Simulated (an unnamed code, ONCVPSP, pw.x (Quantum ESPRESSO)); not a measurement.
From atom to crystal: ONCV potential for copper (Cu)

Cu (Z = 29), optimised norm-conserving Vanderbilt (ONCV), made with ONCVPSP 4.0.1.1 (patched build) (PBE, scalar-relativistic). Core [Ar], reference 3d10 4s1. Waves: 4s: rc 2.15 bohr, ncon 4, nbas 7, qcut 3.9 1/bohr, 2 projectors, debl 2.3 Ha; p scattering state at 0.4 Ha: rc 2.25 bohr, ncon 4, nbas 7, qcut 3.3 1/bohr, 2 projectors, debl 3.1 Ha; 3d: rc 1.60 bohr, ncon 5, nbas 9, qcut 12 1/bohr, 2 projectors, debl 1.1 Ha. Local part: polynomial inside 1.60 bohr (lpopt 5, dvloc0 -1 Ha). Core correction: polynomial model core, fcfact 0.7.

Crystal test: bcc Cu in pw.x 7.5, no spin, 16³ k-points, Fermi–Dirac smearing 0.01 Ry, cutoffs 135/540 Ry. The reference is all-electron LAPW (unnamed code) with the same functional, mesh and smearing; V0 and B0 come from Birch–Murnaghan fits to the pressures at five volumes. Errors are pseudo minus all-electron; Δ is the rms difference of the E(V) curves that follow from these fits, minima aligned, over ±6 % about the mean V0. Mesh and smearing are coarse, so the numbers serve the comparison and aren't converged zero-temperature values; the lattice is a test structure that the element need not adopt.

All-electron: a0 = 2.885 Å (V0 = 12.01 Å³/atom), B0 = 138.4 GPa.

**Question.** How far does the potential miss the all-electron equation of state?

**Answer.** mean pressure error (GPa): -1.60; a0 (Å): 2.875; a0 error (%): -0.35; B0 error (%): +17.7; Δ (meV/atom): 4.1. This is a poor potential for the solid. Atomic configuration tests: 1 of 4 tests not solved or not reliable.

```json
{"V (Å³/atom)": "11.418", "P all-electron (GPa)": "7.97", "P pseudo (GPa)": "7.25"}
{"V (Å³/atom)": "11.719", "P all-electron (GPa)": "3.63", "P pseudo (GPa)": "2.39"}
{"V (Å³/atom)": "12.019", "P all-electron (GPa)": "-0.10", "P pseudo (GPa)": "-1.78"}
{"V (Å³/atom)": "12.319", "P all-electron (GPa)": "-3.30", "P pseudo (GPa)": "-5.32"}
{"V (Å³/atom)": "12.620", "P all-electron (GPa)": "-6.04", "P pseudo (GPa)": "-8.36"}
```

**Question.** At the middle volume, how do free energy and pressure move when the wave cutoff is lowered (ecutrho kept at four times it)?

**Answer.**

```json
{"cutoff (Ry)": "61", "shift of F (meV/atom)": "+29218.2", "shift of P (GPa)": "-1297.08"}
{"cutoff (Ry)": "81", "shift of F (meV/atom)": "+4255.3", "shift of P (GPa)": "-345.33"}
{"cutoff (Ry)": "108", "shift of F (meV/atom)": "+96.8", "shift of P (GPa)": "-15.99"}
```

The run at the middle volume (145 k-points, 12 iterations) took about 1.9 min on one core of a shared host (Neoverse-N1, 64 threads, 124 GiB, load 57).
